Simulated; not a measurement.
Theory: DFT PBE, scalar-relativistic, plane waves, PAW. Settings: cutoff 420 eV, Γ-centred meshes spaced at most about 0.3 Å⁻¹, and about 0.25 Å⁻¹ or finer for metals (2π included), Gaussian smearing. No spin polarisation in the final relaxations.

These are static total energies at zero pressure.

Two relaxed structures of TaH:

1.

```
Ta H
1.0
     4.89274    0.00000    0.00000
     0.00000    1.73553    2.42997
     0.00000   -1.73553    2.42997
Ta H
2 2
Cartesian
  3.6103 0.8678 2.5551
  1.2824 -0.8678 2.5551
  4.2526 -0.8678 3.1262
  0.6401 0.8678 3.1262
```

2.

```
Ta H
1.0
     3.13842    0.00000    0.00000
    -1.56921    2.71795    0.00000
     0.00000    0.00000    5.25833
Ta H
2 2
Direct
  0.33333 0.66667 0.00000
  0.66667 0.33333 0.50000
  0.00000 0.00000 0.00000
  0.33333 0.66667 0.50000
```

Problem. Which is lower in energy, and by how much?

Solution. Cell 1 is lower, by 0.31 eV/atom. Cell 1 has space group Aem2 (No. 39), 10.3 Å³/atom and no gap on its mesh; cell 2 has space group P-6m2 (No. 187), 11.2 Å³/atom and no gap. Counting H atoms around Ta (those within 1.25 times the shortest such distance or 1.15 times the sum of covalent radii, 1.27 where that leaves under three), cell 1 has Ta 4 and cell 2 has Ta 3. The denser one is the lower, and pressure would at first widen the difference. In cell 1, around Ta lie 4 H at 1.94–2.01 Å, 8 Ta at 2.90–3.10 Å, 2 H at 3.02–3.07 Å and 2 H at 3.19 Å; H has 4 Ta at 1.94–2.01 Å and 2 H at 2.16 Å. In cell 2, Ta on its first site has 3 H at 1.81 Å; around Ta on its second site lie 3 H at 1.81 Å; around H on its first site lie 3 Ta at 1.81 Å; 1 more site not described. Both come from invented guesses.

Spin–orbit coupling, which can matter for Ta, is left out. With hydrogen, zero-point motion can shift such differences by 10 meV/atom or more. Cells relaxed within their symmetry can be saddle points. The Aem2 cell of TaH came from shaking the P-6m2 one.

Timing: of two of the runs behind this (PBE cell relaxation; inputs of 4 atoms), the shorter took 59 s of wall time and the longer 1.8 min, on one thread of Intel Xeon at 2.7 GHz. Launch command: `dft run input.yaml --threads 1 --pin off --max-ram 2560MiB --backend cpu --events-out ev --progress --plain --runs-dir out`. The hosts were shared, so the times are rough. The program was a development build.
